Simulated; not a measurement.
Computed with an electronic-structure code, DFT PBE, scalar-relativistic, plane waves, PAW. Cutoff 420 eV, Γ-centred meshes of about 0.25 Å⁻¹ or finer for metals and 0.3 Å⁻¹ for insulators (2π included), Gaussian smearing. No spin polarisation.

Structures of Nb₂SiO₃, relaxed with PBE:

A. Space group Amm2 (No. 38), orthorhombic, a = 3.000 Å, b = 6.790 Å, c = 8.338 Å. Nb on its first site has 4 O at 2.10–2.13 Å, 2 Si at 2.56 Å and 2 Nb at 3.00 Å; around Nb on its second site lie 5 O at 2.03–2.08 Å, 1 Si at 2.67 Å and 2 Nb at 3.00 Å; around Si lie 3 Nb at 2.56–2.67 Å; around O on a site of symmetry mm2 lie 3 Nb at 2.08–2.13 Å; 1 more site not described.

B. Space group I4/mmm (No. 139), tetragonal, a = 2.789 Å, c = 16.765 Å. Around Nb lie 4 O at 2.40 Å, 4 Nb at 2.79 Å, 4 Nb at 3.01 Å and 1 O at 3.06 Å; Si is surrounded by 2 O at 1.69 Å and 4 O at 1.97 Å; O on a site of symmetry 4mm has 1 Si at 1.69 Å and 4 Nb at 2.40 Å; O on a site of symmetry 4/mmm is surrounded by 4 Si at 1.97 Å, 8 O at 2.60 Å, 4 O at 2.79 Å and 2 Nb at 3.06 Å.

With PBE the energies per atom relative to A are: B +72 meV.

Task: What do the differences become with r2SCAN (500 eV) at these PBE geometries?

Result: The order stays A < B.

```json
{"cell": "A", "group": "Amm2", "coarse PBE screen (meV/atom, to 10)": "0", "PBE, fine mesh (meV/atom)": "0", "r2SCAN at the PBE cell (meV/atom)": "0", "r2SCAN pressure (GPa)": "-2.7", "gap PBE (eV)": "0.00", "gap r2SCAN (eV)": "0.00"}
{"cell": "B", "group": "I4/mmm", "coarse PBE screen (meV/atom, to 10)": "100", "PBE, fine mesh (meV/atom)": "72", "r2SCAN at the PBE cell (meV/atom)": "17", "r2SCAN pressure (GPa)": "-5.6", "gap PBE (eV)": "0.00", "gap r2SCAN (eV)": "0.00"}
```

Energies count from A, gaps are read on the mesh, and pressure is positive in compression.

Cells relaxed within their symmetry can be saddle points.

Wall time of the runs with 6 atoms in the input, where recorded: r2SCAN single point (2 runs), 19 to 38 s each; PBE cell relaxation (2 runs), 47 s to 2.1 min each. They ran on one thread of AMD EPYC 9R45 (Zen 5). Launch command: `dft run input.yaml --threads 1 --pin off --max-ram 2560MiB --backend cpu --events-out ev --progress --plain --runs-dir out`. Each time covers all that its run computed. The hosts were shared with other jobs. The program was a development build.
